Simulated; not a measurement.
An input:

```yaml
crystal:
  lattice:
    - [3.756601558, 0.0, 0.0]
    - [-1.878300779, 3.2533123811, 0.0]
    - [0.0, 0.0, 12.2534241279]
  atoms:
    - { symbol: Nd, position: [1.0, 1.0, 0.0], spin: 3.982 }
    - { symbol: Nd, position: [0.0, 1.0, 0.5], spin: 3.982 }
    - { symbol: Nd, position: [0.3333333333, 0.6666666667, 0.75], spin: 3.767 }
    - { symbol: Nd, position: [0.6666666667, 0.3333333333, 0.25], spin: 3.767 }
hamiltonian:
  xc: r2scan
  pseudopotentials:
    kind: paw
    paw:
      Nd: "pseudopotentials/Nd.paw"
basis:
  ecutwfc: 500
  fft_grid_basis: typed
kpoints:
  mp_grid: { grid: [5, 5, 2], shift: [0, 0, 0] }
magnetization:
  spin_polarized: true
scf:
  occupations: { method: fermi_dirac, width: 0.1 }
```

Terminal output

```
band count auto-derived: 59 (N_el = 56.0; filled up to band 28; 43 by the electrons, moments and atoms)
Engine: dft, x86_64-unknown-linux-gnu
Pseudopotentials: kind: paw
Pseudopotential: Nd, paw, valence charge 14, recommended cutoff 500 eV (meta_gga) 
Functional definition: r2SCAN
  parameter k0 = 0.174
  parameter k1 = 0.065
  parameter a1 = 4.9479
  exchange = r2scan_x(k0 = k0, k1 = k1, a1 = a1)
  correlation = r2scan_c
Crystal: 4 atoms, lattice volume = 149.754 Å³
Basis set: ecut = 500 eV, 3801 PW (Γ), exchange–correlation on 120×120×360 points (64 copies of the dense FFT grid, shifted against one another)
Bands: 59, of which v1, the nominal top of the filled ones, is band 28 counted from 1 (27 counted from 0)
Symmetry: 24 space group operations
Space group: P63/mmc (ITA 194), of the structure as read, at distance tolerance 5.3e-5 Å
Magnetic group: BNS 194.263 (UNI 1493), of the structure as read, at distance tolerance 5.3e-5 Å
k-points: 10 of 50
Non-local potential: Nd, projectors of the file, l = 0: 3, l = 1: 2, l = 2: 2, l = 3: 3
PAW form: soft (Blöchl's): semilocal exchange-correlation on the pseudo side does not see the compensation charge
PAW frozen core: Nd, regenerated for the run's functional (the file was generated under x = pbe(κ = 0.804, μ = 0.2195149727645171), c = pbe(β = 0.06672455060314922))
PAW one-centre angular grid: Nd, 2702 points (default); XC on 224 Gauss nodes
Initial density: superposition of atomic densities (chi_scale 0.1, normalization cell)
Starting moments: Σ|m| = 15.498 μB on 4 of 4 sites
Initial wavefunctions: pseudopotential atomic-orbital guess
Functional: x = r2scan, c = r2scan; τ floored in thin density (d = 2e-4 eV/Å³)
iter 1 solved again at ethr=1.34e-4 eV; its pass at ethr=3.10e-3 eV (dr2=7.49e-2 eV) is discarded
SCF iter   1: F=—  HF=-29371.071487 eV  |F-HF|=—  |Δ(HF+E_count)|=         —  Δρ=5.20e-2 (↑5.00e-2 ↓5.20e-2)  dr2=9.08e-2  dr2_τ=9.68e-3  dr2_m=3.54e0  M=16.027 μB ∫|m|=16.027 μB  β_m=1.00  ethr=1.34e-4  ⟨swp⟩=2.6  Hψ=6225  notcnv=0
Mixer restart at iter 1: flushing history
eigensolver tolerance schedule calibrated: the retry pair's looser diagonalisation under-reported the residual by θ = 0.18 (0.13/decade); ethr = c·dr2/N_el runs at the constant in force after the calibration composes with the one it found (an armed cap, an earlier calibration), c = 6.0e-2
...
SCF iter   4: F=-29381.348188 eV  HF=-29381.348699 eV  |F-HF|=5.10e-4  |Δ(HF+E_count)|=   9.59e-4  Δρ=4.46e-4 (↑4.46e-4 ↓7.70e-5)  dr2=5.60e-4  dr2_τ=7.47e-7  dr2_m=7.31e-5  M=17.156 μB ∫|m|=17.235 μB  ethr=1.79e-6  ⟨swp⟩=1.0  Hψ=6157  notcnv=0
SCF iter   5: F=-29381.355784 eV  HF=-29381.355741 eV  |F-HF|=4.32e-5  |Δ(HF+E_count)|=   7.04e-3  Δρ=2.23e-4 (↑2.23e-4 ↓1.98e-4)  dr2=8.89e-5  dr2_τ=2.51e-6  dr2_m=4.16e-5  M=17.119 μB ∫|m|=17.209 μB  ethr=1.51e-6  ⟨swp⟩=1.0  Hψ=6735  notcnv=0
SCF iter   6: F=-29381.356760 eV  HF=-29381.356917 eV  |F-HF|=1.57e-4  |Δ(HF+E_count)|=   1.18e-3  Δρ=1.46e-4 (↑1.46e-4 ↓4.40e-5)  dr2=1.73e-4  dr2_τ=2.39e-7  dr2_m=9.14e-6  M=17.102 μB ∫|m|=17.198 μB  ethr=2.73e-7  ⟨swp⟩=1.1  Hψ=5625  notcnv=0
SCF iter   7: F=-29381.357145 eV  HF=-29381.357147 eV  |F-HF|=2.05e-6  |Δ(HF+E_count)|=   2.30e-4  Δρ=4.74e-5 (↑4.74e-5 ↓1.64e-5)  dr2=4.33e-6  dr2_τ=6.45e-8  dr2_m=1.06e-6  M=17.097 μB ∫|m|=17.196 μB  ethr=3.58e-7  ⟨swp⟩=1.0  Hψ=5519  notcnv=0
SCF iter   8: F=-29381.357250 eV  HF=-29381.357249 eV  |F-HF|=6.94e-7  |Δ(HF+E_count)|=   1.02e-4  Δρ=2.59e-5 (↑2.59e-5 ↓1.19e-5)  dr2=6.17e-7  dr2_τ=2.43e-8  dr2_m=3.74e-7  M=17.091 μB ∫|m|=17.194 μB  ethr=1.34e-8  ⟨swp⟩=1.1  Hψ=6187  notcnv=0
SCF iter   9: F=-29381.357270 eV  HF=-29381.357270 eV  |F-HF|=7.20e-8  |Δ(HF+E_count)|=   2.12e-5  Δρ=6.74e-6 (↑6.74e-6 ↓3.92e-6)  dr2=5.38e-8  dr2_τ=2.26e-9  dr2_m=3.05e-8  M=17.088 μB ∫|m|=17.192 μB  ethr=1.79e-10  ⟨swp⟩=2.2  Hψ=6689  notcnv=0
SCF iter  10: F=-29381.357273 eV  HF=-29381.357273 eV  |F-HF|=7.93e-8  |Δ(HF+E_count)|=   2.81e-6  Δρ=5.99e-6 (↑5.99e-6 ↓1.45e-6)  dr2=1.05e-7  dr2_τ=7.75e-10  dr2_m=1.37e-8  M=17.087 μB ∫|m|=17.192 μB  ethr=2.21e-10  ⟨swp⟩=1.0  Hψ=6197  notcnv=0
SCF iter  11: F=-29381.357274 eV  HF=-29381.357274 eV  |F-HF|=6.66e-8  |Δ(HF+E_count)|=   1.33e-6  Δρ=4.88e-6 (↑4.88e-6 ↓8.30e-7)  dr2=7.44e-8  dr2_τ=2.31e-10  dr2_m=8.52e-9  M=17.087 μB ∫|m|=17.192 μB  ethr=1.79e-10  ⟨swp⟩=1.1  Hψ=5794  notcnv=0
SCF iter  12: F=-29381.357275 eV  HF=-29381.357275 eV  |F-HF|=4.92e-8  |Δ(HF+E_count)|=   8.54e-7  Δρ=3.89e-6 (↑3.89e-6 ↓6.97e-7)  dr2=5.31e-8  dr2_τ=1.32e-10  dr2_m=5.43e-9  M=17.087 μB ∫|m|=17.192 μB  ethr=1.79e-10  ⟨swp⟩=1.1  Hψ=5568  notcnv=0
SCF iter  13: F=-29381.357276 eV  HF=-29381.357276 eV  |F-HF|=5.44e-9  |Δ(HF+E_count)|=   4.01e-7  Δρ=2.02e-6 (↑2.02e-6 ↓5.22e-7)  dr2=7.92e-9  dr2_τ=5.12e-11  dr2_m=1.51e-9  M=17.086 μB ∫|m|=17.192 μB  ethr=1.36e-10  ⟨swp⟩=1.1  Hψ=5508  notcnv=0
SCF iter  14: F=-29381.357276 eV  HF=-29381.357276 eV  |F-HF|=5.46e-9  |Δ(HF+E_count)|=  6.18e-11  Δρ=2.02e-6 (↑2.02e-6 ↓5.22e-7)  dr2=7.94e-9  dr2_τ=5.16e-11  dr2_m=1.52e-9  M=17.086 μB ∫|m|=17.192 μB  ethr=1.41e-11  ⟨swp⟩=1.0  Hψ=6506  notcnv=0
SCF 4 converged in 14 iterations: F = -29381.357276 eV  dr2 = 7.94e-9
iter 1 solved again at ethr=1.43e-11 eV; its pass at ethr=3.10e-3 eV (dr2=8.02e-9 eV) is discarded
SCF iter   1: F=-29381.357276 eV  HF=-29381.357276 eV  |F-HF|=5.46e-9  |Δ(HF+E_count)|=         —  Δρ=2.02e-6 (↑2.02e-6 ↓5.22e-7)  dr2=7.95e-9  dr2_τ=5.16e-11  dr2_m=1.52e-9  M=17.086 μB ∫|m|=17.192 μB  β_m=1.20  ethr=1.43e-11  ⟨swp⟩=4.4  Hψ=10497  notcnv=0
spin=Collinear: Kerker preconditioning applied to the charge; magnetization (m = ρ↑ − ρ↓) channel mixes plain (no charge-response kernel on spin).
SCF iter   2: F=-29381.357276 eV  HF=-29381.357276 eV  |F-HF|=4.10e-8  |Δ(HF+E_count)|=   2.92e-9  Δρ=5.08e-6 (↑5.08e-6 ↓8.48e-7)  dr2=4.29e-8  dr2_τ=7.67e-11  dr2_m=1.17e-8  M=17.086 μB ∫|m|=17.192 μB  ethr=1.42e-11  ⟨swp⟩=4.8  Hψ=3962  notcnv=0
SCF 5 converged in 2 iterations: F = -29381.357276 eV  dr2 = 4.29e-8
iter 1 solved again at ethr=1.08e-10 eV; its pass at ethr=1.79e-6 eV (dr2=6.05e-8 eV) is discarded
SCF iter   1: F=-29381.286235 eV  HF=-29381.286235 eV  |F-HF|=4.22e-8  |Δ(HF+E_count)|=         —  Δρ=3.20e-6 (↑3.20e-6 ↓1.14e-6)  dr2=4.93e-8  dr2_τ=6.03e-11  dr2_m=5.47e-9  M=17.041 μB ∫|m|=17.168 μB  ethr=1.08e-10  ⟨swp⟩=1.1  Hψ=22392  notcnv=0
spin=Collinear: Kerker preconditioning applied to the charge; magnetization (m = ρ↑ − ρ↓) channel mixes plain (no charge-response kernel on spin).
SCF iter   2: F=-29377.832091 eV  HF=-29381.510715 eV  |F-HF|=3.68e0  |Δ(HF+E_count)|=   2.24e-1  Δρ=3.66e-2 (↑3.66e-2 ↓1.68e-3)  dr2=3.71e0  dr2_τ=5.56e-3  dr2_m=4.41e-1  M=16.958 μB ∫|m|=17.067 μB  ethr=1.79e-6  ⟨swp⟩=1.1  Hψ=11607  notcnv=0
```

The calculation hadn't finished when its time ran out.

Open f shells have many self-consistent states, so the state found may not be the lowest.

Time and hardware: the run behind this (4 atoms in its input) was stopped at its time limit after 12 min of wall time on 4 threads (processor not recorded). The program was a development build.
